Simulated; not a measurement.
## SiNi2, a known structure type with other elements, at an estimated volume

```
CELL_PARAMETERS angstrom
0.00000 3.70562 0.00000
3.70562 0.00000 0.00000
1.85281 1.85281 -2.79845
ATOMIC_POSITIONS crystal
Ni 0.75000 0.25000 0.50000
Ni 0.25000 0.75000 0.50000
Si 0.00000 0.00000 0.00000
```

Level: r2SCAN, no spin polarisation; 500 eV; 12×12×12 Γ-centred mesh; fermi-dirac occupations (width 0.0184 eV); the program, fixed geometry.

**Question.** Are the atoms at rest?

**Answer.** The forces vanish by the symmetry of the sites.

**Question.** Is the cell too large or too small?

**Answer.** The pressure is -8.7 GPa (compression positive), so with the atoms held at these fractions the cell would first shrink.

**Question.** Which element gives electrons and which takes them?

**Answer.** Bader charges in e: Si +0.44, Ni -0.22. In the mean Si gives up most and Ni takes most.

**Question.** What happens at the Fermi level?

**Answer.** It is a metal, with about 1.3 states/eV a cell as the mean within 0.25 eV of the Fermi level, mostly Ni d (61 %) and Si p (26 %).

Origin: a known structure type with other elements, at an estimated volume, so it need not be a known compound. Caveats: no spin polarisation, so a magnetic state may lie lower.

The run behind this (3 atoms in its input) took 29 s on one thread (processor not recorded). The program was a development build.
